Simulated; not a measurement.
## Polymorphs of HoO₃

The calculation used DFT PBE, scalar-relativistic, plane waves, PAW, and for the lanthanide a 4f-in-core norm-conserving potential. All cells share a 690 eV cutoff and Γ-centred k meshes spaced at most about 0.3 Å⁻¹ (about 0.25 or finer for metals, 2π included). No spin polarisation.

The zero of energy is the elements' standard structures at the same level (O₂ as a molecule); no fitted shifts are applied.

All energies are static (0 K, no zero-point motion). Only the structures computed here compete, so a lower one can exist. The k mesh leaves some 4 meV/atom of noise in the energy of each metallic cell. In P-6m2, P4/mmm at 12.6 Å³/atom, P-3m1, P4/mmm at 12.0 Å³/atom, Fm-3m and others an odd number of valence electrons (the lanthanide is held trivalent, its 4f shell in the core) allows no gap without spin; another valence of the lanthanide, a larger cell or a magnetic state could open one. A magnetic state wasn't ruled out in cells without spin, among them P-6m2, P4/mmm at 12.6 Å³/atom, P-3m1, P4/mmm at 12.0 Å³/atom, Fm-3m and others.

Invented guesses were relaxed alike, and ends that match in structure were merged. ΔE counts from the first row. Coordination counts O atoms around Ho (those within 1.25 times the shortest such distance or 1.15 times the sum of covalent radii, 1.27 where that leaves under three; a plus sign parts nearer from farther groups). The ends were matched against large subsets of the Crystallography Open Database and the Materials Project, so a missing match doesn't prove that a structure is unreported.

```
#         reached from          type and space group  atoms  Å³/atom  coordination  ΔE (meV/atom)  gap on mesh (eV)  in databases
1   MgSn3 type (P-6m2)               P-6m2 (No. 187)      4     14.8        Ho 2+6              0              0.00      no match
2  Ho3Mg type (P4/mmm)              P4/mmm (No. 123)      4     12.6        Ho 2+8             43              0.00      no match
3    LuF3 type (P-3m1)               P-3m1 (No. 164)      4     13.6          Ho 8            274              0.00      no match
4          random cell              P4/mmm (No. 123)      4     12.0          Ho 6            293              0.00      no match
5   CdHg3 type (Fm-3m)  BiF3 (D0_3), Fm-3m (No. 225)      4     10.6        Ho 8+6            295              0.00      no match
6          random cell         ReO3, Pm-3m (No. 221)      4     21.5          Ho 6            553              0.00      no match
```

The lowest: Space group P-6m2 (No. 187), hexagonal, a = 3.966 Å, c = 4.352 Å. Ho is surrounded by 2 O at 2.18 Å and 6 O at 2.41 Å; around O on a site of symmetry -6m2 lie 2 Ho at 2.18 Å and 6 O at 2.70 Å; O on a site of symmetry 3m is surrounded by 1 O at 1.48 Å, 3 Ho at 2.41 Å and 3 O at 2.70 Å. Its energy over the elements is −1.53 eV/atom. Whether it is stable depends on the other phases of the system, which aren't compared here. An observed structure of this formula, if there is one, may be missing.

```
Ho O
1.0
     3.96611    0.00000    0.00000
    -1.98305    3.43475    0.00000
     0.00000    0.00000    4.35159
Ho O
1 3
Direct
  0.00000 0.00000 0.50000
  0.00000 0.00000 0.00000
  0.66667 0.33333 0.66998
  0.66667 0.33333 0.33002
```

The second: Space group P4/mmm (No. 123), tetragonal, a = 3.413 Å, c = 4.335 Å. Around Ho lie 2 O at 2.17 Å and 8 O at 2.52 Å; around O on a site of symmetry 4mm lie 1 O at 1.48 Å and 4 Ho at 2.52 Å; around O on a site of symmetry 4/mmm lie 2 Ho at 2.17 Å. Counting O atoms around Ho, the first has Ho 2+6 and the second has Ho 2+8. The first and the second both hold O–O pairs. Cells relaxed within their symmetry can be saddle points. Some types were kept out of the candidates beforehand, so the set may lack a known form.

The lanthanide is trivalent by construction, without f bands, f moments or other valences. The reference runs of the other elements, and any phases without the lanthanide, used 420 eV, which shifts energies against them by under 10 meV/atom. The lanthanide's reference is the lowest of its hcp, dhcp and fcc cells.
